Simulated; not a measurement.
The cell is Ga₄P₃N as one 8-atom ordering (P-4m2) on the zincblende lattice; cell and atoms were relaxed with r2SCAN. The symmetry is P-4m2 (No. 115, tetragonal); a = 3.705 Å, c = 10.324 Å in the conventional setting, 17.72 Å³ an atom. N has 4 Ga at 2.09 Å; Ga has 2 N at 2.09 Å and 2 P at 2.32 Å; P has 4 Ga at 2.32 Å; Ga has 4 P at 2.32–2.33 Å; P has 4 Ga at 2.33 Å.

```xyz
8
Lattice="3.7051 0.0000 0.0000 0.0000 3.7051 0.0000 0.0000 0.0000 10.3239" Properties=species:S:1:pos:R:3 pbc="T T T"
N     0.0000    0.0000    0.0000
Ga    0.0000    1.8526    9.3606
P     1.8526    1.8526    7.9629
Ga    1.8526    0.0000    6.5682
P     0.0000    0.0000    5.1620
Ga    0.0000    1.8526    3.7558
P     1.8526    1.8526    2.3610
Ga    1.8526    0.0000    0.9633
```

3 runs of the program on this cell differ in the functional (and in the settings that go with it). Levels are in eV from each run's valence top; v1 is the last filled band, c1 the first empty one.

Run A, mean stress +0.5 GPa (compression positive):

| point | v4 | v3 | v2 | v1 | c1 | c2 |
| --- | --- | --- | --- | --- | --- | --- |
| Γ | -1.50 | -0.33 | 0.00 | 0.00 | 2.03 | 3.71 |
| X | -1.38 | -1.01 | -0.91 | -0.85 | 2.36 | 4.17 |
| M | -3.18 | -3.08 | -3.08 | -2.94 | 2.89 | 3.17 |
| Z | -0.98 | -0.98 | -0.34 | -0.34 | 2.77 | 3.48 |

Run B, mean stress 0.0 GPa (compression positive):

| point | v4 | v3 | v2 | v1 | c1 | c2 |
| --- | --- | --- | --- | --- | --- | --- |
| Γ | -1.42 | -0.30 | 0.00 | 0.00 | 0.91 | 2.49 |
| X | -1.24 | -0.96 | -0.88 | -0.81 | 1.16 | 2.96 |
| M | -2.92 | -2.92 | -2.89 | -2.84 | 1.82 | 2.05 |
| Z | -0.92 | -0.92 | -0.33 | -0.33 | 1.65 | 2.30 |

Run C, mean stress +0.7 GPa (compression positive):

| point | v4 | v3 | v2 | v1 | c1 | c2 |
| --- | --- | --- | --- | --- | --- | --- |
| Γ | -1.48 | -0.34 | 0.00 | 0.00 | 1.36 | 3.01 |
| X | -1.37 | -1.00 | -0.90 | -0.84 | 1.69 | 3.48 |
| M | -3.15 | -3.05 | -3.05 | -2.91 | 2.20 | 2.49 |
| Z | -0.96 | -0.96 | -0.34 | -0.34 | 2.08 | 2.79 |

Problem. Match the runs to r2SCAN, HSE06, PBE0.

Solution. A is PBE0, B is r2SCAN, C is HSE06. In order of the gap: r2SCAN 0.91, HSE06 1.36, PBE0 2.03 eV. The stress vanishes for r2SCAN, which relaxed the cell.

Spin-unpolarised throughout. Whether this structure exists isn't addressed.

The program warns that its thresholds are loose for a hybrid's stress.

The meshes of the hybrids are coarse, so their gaps aren't converged to the digits shown.

Wall-clock times with 8 atoms in the input: PBE band structure, 17 s; r2SCAN single point, 23 s; PBE relaxation, 30 s; r2SCAN relaxation, 35 s; HSE06 single point, 75 s; PBE0 single point, 82 s. They ran on 4 threads of Arm Neoverse V1. Launch command: `dft run input.yaml --threads 4 --pin off --max-ram 6451MiB --backend cpu --events-out ev --progress --plain --runs-dir out`. The times give a sense of scale, and aren't a controlled comparison. The hosts were shared, so the times are rough. The program was a development build.
